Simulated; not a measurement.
An input:

```yaml
crystal:
  lattice:
    - [2.4843059308, 0.0, 0.0]
    - [-1.2421529654, 2.1514720468, 0.0]
    - [0.0, 0.0, 4.0248087397]
  atoms:
    - { symbol: Mn, position: [0.3333333333, 0.6666666667, 0.25], spin: 0.682 }
    - { symbol: Mn, position: [0.6666666667, 0.3333333333, 0.75], spin: -0.682 }
hamiltonian:
  xc: blyp
  pseudopotentials:
    kind: paw
    paw:
      Mn: "pseudopotentials/Mn.paw"
basis:
  ecutwfc: 420
  fft_grid_basis: typed
kpoints:
  mp_grid: { grid: [16, 16, 9], shift: [0, 0, 0] }
magnetization:
  spin_polarized: true
scf:
  occupations: { method: fermi_dirac, width: 0.05 }
  lower_state_search: "off"
output:
  stress: true
  write_density: true
  write_potential: true
  elf: true
  volumetric_format: npy
```

Terminal output

```
Engine: dft, x86_64-unknown-linux-gnu
Pseudopotentials: kind: paw
Pseudopotential: Mn, paw, valence charge 15, recommended cutoff 420 eV (normal) 
Functional definition: BLYP
  parameter beta = 0.0042
  parameter a = 0.04918
  parameter b = 0.132
  parameter c = 0.2533
  parameter d = 0.349
  exchange = b88_x(beta = beta)
  correlation = lyp_c(a = a, b = b, c = c, d = d)
Crystal: 2 atoms, lattice volume = 21.512 Å³
Basis set: ecut = 420 eV, 391 PW (Γ), exchange–correlation on 36×36×54 points (8 copies of the dense FFT grid, shifted against one another)
Bands: 20, of which v1, the nominal top of the filled ones, is band 15 counted from 1 (14 counted from 0)
Symmetry: 12 space group operations
Space group: P-6m2 (ITA 187), of the structure as read, at distance tolerance 2.8e-5 Å
Magnetic group: BNS 194.267 (UNI 1497), of the structure as read, at distance tolerance 2.8e-5 Å
k-points: 150 of 2304 (time reversal used)
Non-local potential: Mn, projectors of the file, l = 0: 3, l = 1: 2, l = 2: 3, l = 3: 1
PAW form: soft (Blöchl's): semilocal exchange-correlation on the pseudo side does not see the compensation charge
PAW frozen core: Mn, regenerated for the run's functional, and the local potential with it (the file was generated under x = pbe(κ = 0.804, μ = 0.2195149727645171), c = pbe(β = 0.06672455060314922))
PAW one-centre angular grid: Mn, 590 points (default); XC on 64 Gauss nodes
Initial density: superposition of atomic densities (chi_scale 0.1, normalization cell)
Starting moments: Σ|m| = 1.364 μB on 2 of 2 sites
Starting magnetic order: antiferromagnet; an inversion exchanges its spin sublattices: spin-degenerate at every k-point
Initial wavefunctions: pseudopotential atomic-orbital guess
Functional: x = b88, c = lyp
SCF iter   1: F=—  HF=-7812.443600 eV  |F-HF|=—  |Δ(HF+E_count)|=         —  Δρ=5.32e-2 (↑5.32e-2 ↓5.32e-2)  dr2=1.46e0  dr2_m=7.13e-2  M=-0.000 μB ∫|m|=0.995 μB  β_m=0.30  ethr=3.10e-3  ⟨swp⟩=3.5  Hψ=21791  notcnv=0
SCF iter   2: F=—  HF=-7812.095792 eV  |F-HF|=—  |Δ(HF+E_count)|=   3.48e-1  Δρ=2.24e-2 (↑2.24e-2 ↓2.24e-2)  dr2=2.38e-1  dr2_m=2.75e-2  M=0.000 μB ∫|m|=1.024 μB  β_m=0.30  ethr=3.10e-3  ⟨swp⟩=2.6  Hψ=11127  notcnv=0  defer=48
...
SCF iter  15: F=—  HF=-7812.031427 eV  |F-HF|=—  |Δ(HF+E_count)|=   1.21e-4  Δρ=6.03e-4 (↑4.40e-4 ↓6.03e-4)  dr2=1.44e-5  dr2_m=5.22e-5  M=0.000 μB ∫|m|=0.873 μB  β_m=0.72  ethr=1.72e-9  ⟨swp⟩=3.1  Hψ=14108  notcnv=0  defer=45
SCF iter  16: F=—  HF=-7812.031532 eV  |F-HF|=—  |Δ(HF+E_count)|=   1.04e-4  Δρ=5.51e-4 (↑3.82e-4 ↓5.51e-4)  dr2=1.10e-5  dr2_m=4.21e-5  M=0.000 μB ∫|m|=0.853 μB  β_m=0.42  ethr=1.72e-9  ⟨swp⟩=3.0  Hψ=12748  notcnv=0  defer=45
SCF iter  17: F=—  HF=-7812.031647 eV  |F-HF|=—  |Δ(HF+E_count)|=   1.15e-4  Δρ=2.86e-4 (↑2.78e-4 ↓2.86e-4)  dr2=1.42e-6  dr2_m=1.52e-5  M=0.000 μB ∫|m|=0.799 μB  β_m=0.59  ethr=1.72e-9  ⟨swp⟩=3.2  Hψ=13725  notcnv=0  defer=44
SCF iter  18: F=—  HF=-7812.031717 eV  |F-HF|=—  |Δ(HF+E_count)|=   7.05e-5  Δρ=8.40e-5 (↑8.40e-5 ↓8.13e-5)  dr2=2.63e-7  dr2_m=1.25e-6  M=0.000 μB ∫|m|=0.731 μB  β_m=0.52  ethr=1.72e-9  ⟨swp⟩=3.5  Hψ=15554  notcnv=0  defer=41
SCF iter  19: F=—  HF=-7812.031724 eV  |F-HF|=—  |Δ(HF+E_count)|=   6.74e-6  Δρ=2.45e-5 (↑2.45e-5 ↓2.40e-5)  dr2=1.73e-8  dr2_m=1.08e-7  M=0.000 μB ∫|m|=0.707 μB  β_m=0.76  ethr=3.33e-10  ⟨swp⟩=7.7  Hψ=47402  notcnv=0
iter 20 did not close the SCF: its close was put off for a magnetic moment that had not settled (scf_convergence_deferred on its scf_iter line)
SCF iter  20: F=-7812.031724 eV  HF=-7812.031724 eV  |F-HF|=7.19e-10  |Δ(HF+E_count)|=   5.58e-7  Δρ=2.98e-6 (↑2.83e-6 ↓2.98e-6)  dr2=1.67e-9  dr2_m=9.69e-10  M=0.000 μB ∫|m|=0.698 μB  β_m=0.88  ethr=5.75e-11  ⟨swp⟩=9.9  Hψ=48827  notcnv=0
SCF iter  21: F=-7812.031724 eV  HF=-7812.031724 eV  |F-HF|=7.15e-10  |Δ(HF+E_count)|=   1.16e-9  Δρ=2.87e-6 (↑1.21e-6 ↓2.87e-6)  dr2=1.00e-9  dr2_m=7.58e-10  M=-0.000 μB ∫|m|=0.697 μB  ethr=5.55e-12  ⟨swp⟩=4.8  Hψ=33431  notcnv=0
SCF 1 converged in 21 iterations: F = -7812.031724 eV  dr2 = 1.00e-9
SCF converged after 21 iterations
Magnetization: -0.0000 μB (15.0000 up, 15.0000 down)
Absolute magnetization: 0.6972 μB (∫|ρ↑−ρ↓|, with the PAW one-centre terms)
Spin contamination: 0.0977 ħ² per cell (⟨S²⟩ above its minimum at these occupations)
Per-site moments (μB) at R_I (Å): [(0.3342412789589581, 1.01938673892552), (-0.33424159941168363, 1.01938673892552)]
Free energy (F): -7812.031724 eV
Harris-Foulkes:  -7812.031724 eV  (|F-HF|=7.15e-10)
Internal energy: -7812.011182 eV  (E = F + TS)
E sigma→0 (E₀):  -7812.021453 eV
Entropy (-TS):   -0.020543 eV (-10.271 meV/atom)
Fermi energy:    20.641531 eV
--- Per-component energies (eV) ---
  E_band       = -298.507504
  E_kinetic    = 618.855906
  E_local      = -3135.153254  (includes V_loc(G=0)·N_el)
  E_nonlocal   = 472.865742
  E_hartree    = 1311.278561
  E_xc         = -227.933262
  E_vxc        = -291.475149  (∫ρ·V_xc dr)
  E_paw        = -2612.924285  (= ΣΔE_a)
  E_vpaw       = -586.157970  (= ΣTr[D̂ρ^β])
  E_aug_tail   = -0.000018  (compensation charges beyond the density's cutoff)
  E_ewald      = -4239.025337
  E_core_change = 0.024765  (= ΣΔE_core)
  E_smearing   = -0.020543  (= −TS)
  E_closure    = -0.000000  (closes the sum)
  Σ components = -7812.031724   (vs F -7812.031724, Δ=0.00e0)
--- Stress (GPa, compression-positive) ---
        9.417338       0.000000       0.000000
        0.000000       9.417338       0.000000
        0.000000       0.000000       8.383230
  P = ⅓ Tr σ = 9.0726 GPa (90.726 kbar)
--- Band table (eV; the first three rows and the last of 300) ---
  k-point 0 ↑: bands = ["-58.4480", "-58.0416", "-27.5398", "-26.9409", "-26.9409", "-26.6442", "-26.5955", "-26.5955", "12.6196", "16.2530", "19.6560", "19.6571", "19.6571", "20.1807", "20.1807", "20.6568", "20.6568", "21.5938", "22.2875", "22.2875"]
  k-point 1 ↑: bands = ["-58.4462", "-58.0436", "-27.5199", "-26.9399", "-26.9399", "-26.6655", "-26.5965", "-26.5965", "12.7524", "16.2402", "19.6056", "19.6157", "19.6157", "20.1212", "20.1212", "20.7724", "20.7724", "21.2023", "22.2824", "22.2824"]
  k-point 2 ↑: bands = ["-58.4413", "-58.0486", "-27.4647", "-26.9375", "-26.9375", "-26.7243", "-26.5990", "-26.5990", "13.1408", "16.1579", "19.4663", "19.5433", "19.5433", "19.9837", "19.9837", "20.3539", "21.0374", "21.0374", "22.2516", "22.2516"]
  k-point 149 ↓: bands = ["-58.3186", "-57.9446", "-27.4200", "-27.3585", "-27.3098", "-26.9991", "-26.8601", "-26.7025", "17.6174", "17.7676", "18.1214", "18.2096", "19.0094", "19.1915", "20.5757", "20.8160", "22.2837", "22.3784", "27.8894", "28.2571"]
```

The BLYP equation of state behind this (2 atoms in its input) took 8.9 s of wall time on 2 threads of Intel Xeon 6975P-C (Granite Rapids). The host was shared with other jobs. The program was a development build.
